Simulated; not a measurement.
Input

```yaml
crystal:
  lattice:
    - [2.3519946293, 0.0, 0.0]
    - [-1.1759973147, 2.0368870986, 0.0]
    - [0.0, 0.0, 7.7112848232]
  atoms:
    - { symbol: Ni, position: [1.0, 1.0, 0.0], spin: 0.616 }
    - { symbol: Ni, position: [1.0, 1.0, 0.5], spin: 0.616 }
    - { symbol: Ni, position: [0.3333333333, 0.6666666667, 0.25], spin: 0.63 }
    - { symbol: Ni, position: [0.6666666667, 0.3333333333, 0.75], spin: 0.63 }
hamiltonian:
  xc: lda
  pseudopotentials:
    kind: paw
    paw:
      Ni: "pseudopotentials/Ni.paw"
basis:
  ecutwfc: 420
  fft_grid_basis: typed
kpoints:
  mp_grid: { grid: [17, 17, 5], shift: [0, 0, 0] }
magnetization:
  spin_polarized: true
scf:
  occupations: { method: fermi_dirac, width: 0.05 }
  lower_state_search: "off"
output:
  stress: true
```

Terminal output

```
Warning: the record states the generating functional pbe (its physics header spells it `PBE`), which answers neither for hamiltonian.xc's functional nor for the lda family's — results may be inconsistent (PPs are generated against a specific XC)
Engine: dft, aarch64-unknown-linux-gnu
Pseudopotentials: kind: paw
Pseudopotential: Ni, paw, valence charge 18, recommended cutoff 420 eV (normal) 
Functional definition: SPW92
  exchange = slater_x
  correlation = pw_c
Crystal: 4 atoms, lattice volume = 36.943 Å³
Basis set: ecut = 420 eV, 721 PW (Γ)
Bands: 45, of which v1, the nominal top of the filled ones, is band 36 counted from 1 (35 counted from 0)
Symmetry: 24 space group operations
Space group: P63/mmc (ITA 194), of the structure as read, at distance tolerance 3.3e-5 Å
Magnetic group: BNS 194.263 (UNI 1493), of the structure as read, at distance tolerance 3.3e-5 Å
k-points: 99 of 1445
Non-local potential: Ni, projectors of the file, l = 0: 3, l = 1: 2, l = 2: 3, l = 3: 1
PAW form: soft (Blöchl's): semilocal exchange-correlation on the pseudo side does not see the compensation charge
PAW frozen core: Ni, regenerated for the run's functional, and the local potential with it (the file was generated under x = pbe(κ = 0.804, μ = 0.2195149727645171), c = pbe(β = 0.06672455060314922))
PAW one-centre angular grid: Ni, 590 points (default); XC on 64 Gauss nodes
Initial density: superposition of atomic densities (chi_scale 0.1, normalization cell)
Starting moments: Σ|m| = 2.492 μB on 4 of 4 sites
Initial wavefunctions: pseudopotential atomic-orbital guess
Functional: x = slater, c = lda
iter 1 solved again at ethr=3.06e-4 eV; its pass at ethr=3.10e-3 eV (dr2=2.20e-1 eV) is discarded
SCF iter   1: F=—  HF=-23093.282399 eV  |F-HF|=—  |Δ(HF+E_count)|=         —  Δρ=2.89e-2 (↑8.70e-3 ↓2.89e-2)  dr2=2.23e-1  dr2_m=4.91e-2  M=2.247 μB ∫|m|=2.326 μB  β_m=0.30  ethr=3.06e-4  ⟨swp⟩=1.9  Hψ=40470  notcnv=0
SCF iter   2: F=—  HF=-23093.214552 eV  |F-HF|=—  |Δ(HF+E_count)|=   6.78e-2  Δρ=1.17e-2 (↑1.08e-2 ↓1.17e-2)  dr2=2.08e-2  dr2_m=2.55e-2  M=2.219 μB ∫|m|=2.325 μB  β_m=0.30  ethr=3.06e-4  ⟨swp⟩=2.1  Hψ=14089  notcnv=0
SCF iter   3: F=—  HF=-23093.229487 eV  |F-HF|=—  |Δ(HF+E_count)|=   1.49e-2  Δρ=1.72e-2 (↑1.15e-2 ↓1.72e-2)  dr2=1.70e-1  dr2_m=2.27e-2  M=2.213 μB ∫|m|=2.340 μB  β_m=0.30  ethr=2.89e-5  ⟨swp⟩=2.0  Hψ=16192  notcnv=0  defer=164
SCF iter   4: F=—  HF=-23093.237067 eV  |F-HF|=—  |Δ(HF+E_count)|=   7.58e-3  Δρ=1.86e-2 (↑1.05e-2 ↓1.86e-2)  dr2=2.03e-1  dr2_m=1.96e-2  M=2.213 μB ∫|m|=2.357 μB  β_m=0.30  ethr=2.89e-5  ⟨swp⟩=2.1  Hψ=13694  notcnv=0  defer=198
SCF iter   5: F=—  HF=-23093.242286 eV  |F-HF|=—  |Δ(HF+E_count)|=   5.22e-3  Δρ=6.09e-3 (↑6.09e-3 ↓2.78e-3)  dr2=4.43e-3  dr2_m=6.04e-3  M=2.212 μB ∫|m|=2.369 μB  β_m=1.00  ethr=2.89e-5  ⟨swp⟩=2.5  Hψ=15303  notcnv=0  defer=391
SCF iter   6: F=—  HF=-23093.243698 eV  |F-HF|=—  |Δ(HF+E_count)|=   1.41e-3  Δρ=2.47e-3 (↑2.47e-3 ↓7.60e-4)  dr2=1.51e-3  dr2_m=5.34e-4  M=2.210 μB ∫|m|=2.398 μB  β_m=1.00  ethr=6.16e-6  ⟨swp⟩=1.7  Hψ=11277  notcnv=0  defer=394
SCF iter   7: F=—  HF=-23093.244141 eV  |F-HF|=—  |Δ(HF+E_count)|=   4.43e-4  Δρ=1.05e-3 (↑1.95e-4 ↓1.05e-3)  dr2=2.03e-4  dr2_m=1.09e-4  M=2.217 μB ∫|m|=2.411 μB  β_m=1.00  ethr=2.10e-6  ⟨swp⟩=1.7  Hψ=10742  notcnv=0  defer=394
SCF iter   8: F=—  HF=-23093.245034 eV  |F-HF|=—  |Δ(HF+E_count)|=   8.93e-4  Δρ=6.60e-4 (↑2.01e-4 ↓6.60e-4)  dr2=8.35e-5  dr2_m=4.54e-5  M=2.222 μB ∫|m|=2.419 μB  β_m=1.00  ethr=2.83e-7  ⟨swp⟩=1.8  Hψ=11649  notcnv=0  defer=394
SCF iter   9: F=—  HF=-23093.245588 eV  |F-HF|=—  |Δ(HF+E_count)|=   5.55e-4  Δρ=3.45e-4 (↑2.21e-4 ↓3.45e-4)  dr2=4.18e-6  dr2_m=2.65e-5  M=2.227 μB ∫|m|=2.426 μB  β_m=0.30  ethr=1.16e-7  ⟨swp⟩=1.9  Hψ=10197  notcnv=0  defer=396
Mixer restart at iter 9: flushing history
spin-set hold released at iteration 9 (site moments contracting): the magnetisation degrees of freedom join the quasi-Newton model from the next iteration; the mixer history was flushed
SCF iter  10: F=—  HF=-23093.246008 eV  |F-HF|=—  |Δ(HF+E_count)|=   4.20e-4  Δρ=4.45e-4 (↑3.69e-4 ↓4.45e-4)  dr2=1.80e-6  dr2_m=5.56e-5  M=2.230 μB ∫|m|=2.430 μB  β_m=0.58  ethr=5.80e-9  ⟨swp⟩=2.1  Hψ=15832  notcnv=0  defer=396
SCF iter  11: F=—  HF=-23093.246532 eV  |F-HF|=—  |Δ(HF+E_count)|=   5.24e-4  Δρ=1.46e-3 (↑5.96e-4 ↓1.46e-3)  dr2=1.15e-3  dr2_m=1.27e-4  M=2.243 μB ∫|m|=2.448 μB  β_m=0.66  ethr=2.50e-9  ⟨swp⟩=3.0  Hψ=22948  notcnv=0  defer=396
SCF iter  12: F=—  HF=-23093.247134 eV  |F-HF|=—  |Δ(HF+E_count)|=   6.02e-4  Δρ=4.76e-3 (↑1.96e-3 ↓4.76e-3)  dr2=1.49e-2  dr2_m=7.03e-4  M=2.244 μB ∫|m|=2.450 μB  β_m=0.40  ethr=2.50e-9  ⟨swp⟩=3.7  Hψ=24273  notcnv=0  defer=396  recentre
SCF iter  13: F=—  HF=-23093.246495 eV  |F-HF|=—  |Δ(HF+E_count)|=   6.39e-4  Δρ=1.92e-4 (↑1.92e-4 ↓1.68e-4)  dr2=2.48e-5  dr2_m=3.18e-7  M=2.247 μB ∫|m|=2.454 μB  β_m=0.31  ethr=2.50e-9  ⟨swp⟩=3.6  Hψ=22762  notcnv=0  defer=396
SCF iter  14: F=—  HF=-23093.246491 eV  |F-HF|=—  |Δ(HF+E_count)|=   4.60e-6  Δρ=4.05e-5 (↑1.82e-5 ↓4.05e-5)  dr2=1.53e-7  dr2_m=2.53e-7  M=2.247 μB ∫|m|=2.454 μB  β_m=0.42  ethr=2.50e-9  ⟨swp⟩=2.2  Hψ=16167  notcnv=0  defer=396
SCF iter  15: F=—  HF=-23093.246491 eV  |F-HF|=—  |Δ(HF+E_count)|=   6.21e-8  Δρ=2.24e-5 (↑8.82e-6 ↓2.24e-5)  dr2=9.10e-8  dr2_m=5.73e-8  M=2.247 μB ∫|m|=2.454 μB  β_m=0.71  ethr=1.39e-10  ⟨swp⟩=4.3  Hψ=31367  notcnv=0
SCF iter  16: F=-23093.246491 eV  HF=-23093.246491 eV  |F-HF|=8.05e-9  |Δ(HF+E_count)|=   2.40e-8  Δρ=5.04e-6 (↑7.98e-7 ↓5.04e-6)  dr2=9.43e-9  dr2_m=2.53e-9  M=2.247 μB ∫|m|=2.454 μB  ethr=1.26e-10  ⟨swp⟩=3.5  Hψ=25332  notcnv=0
SCF 1 converged in 16 iterations: F = -23093.246491 eV  dr2 = 9.43e-9
SCF converged after 16 iterations
Magnetization: 2.2471 μB (37.1236 up, 34.8764 down)
Absolute magnetization: 2.4571 μB (∫|ρ↑−ρ↓|, with the PAW one-centre terms)
Spin contamination: 0.0122 ħ² per cell (⟨S²⟩ above its minimum at these occupations)
Per-site moments (μB) at R_I (Å): [(0.5766682803530834, 0.9701977846009291), (0.5766682803530833, 0.9701977846009291), (0.5936891863363741, 0.9701977846009291), (0.5936891863363744, 0.9701977846009291)]
Free energy (F): -23093.246491 eV
Harris-Foulkes:  -23093.246491 eV  (|F-HF|=8.05e-9)
Internal energy: -23093.192735 eV  (E = F + TS)
E sigma→0 (E₀):  -23093.219613 eV
Entropy (-TS):   -0.053756 eV (-13.439 meV/atom)
Fermi energy:    21.776995 eV
--- Per-component energies (eV) ---
  E_band       = -888.937230
  E_kinetic    = 1146.442396
  E_local      = -12661.571610  (includes V_loc(G=0)·N_el)
  E_nonlocal   = 2550.630401
  E_hartree    = 5307.327778
  E_xc         = -345.639528
  E_vxc        = -447.584295  (∫ρ·V_xc dr)
  E_paw        = -6247.124534  (= ΣΔE_a)
  E_vpaw       = -2091.511990  (= ΣTr[D̂ρ^β])
  E_aug_tail   = 0.001714  (compensation charges beyond the density's cutoff)
  E_ewald      = -12844.995834
  E_core_change = 1.736482  (= ΣΔE_core)
  E_smearing   = -0.053756  (= −TS)
  E_closure    = 0.000000  (closes the sum)
  Σ components = -23093.246491   (vs F -23093.246491, Δ=0.00e0)
--- Stress (GPa, compression-positive) ---
       26.195723      -0.000000      -0.000000
       -0.000000      26.195723       0.000000
       -0.000000       0.000000      25.848818
  P = ⅓ Tr σ = 26.0801 GPa (260.801 kbar)
```

Run time: the run behind this (4 atoms in its input) took 15 s (wall time) on 2 threads of Arm Neoverse V2. The host was shared, and the program was a development build.
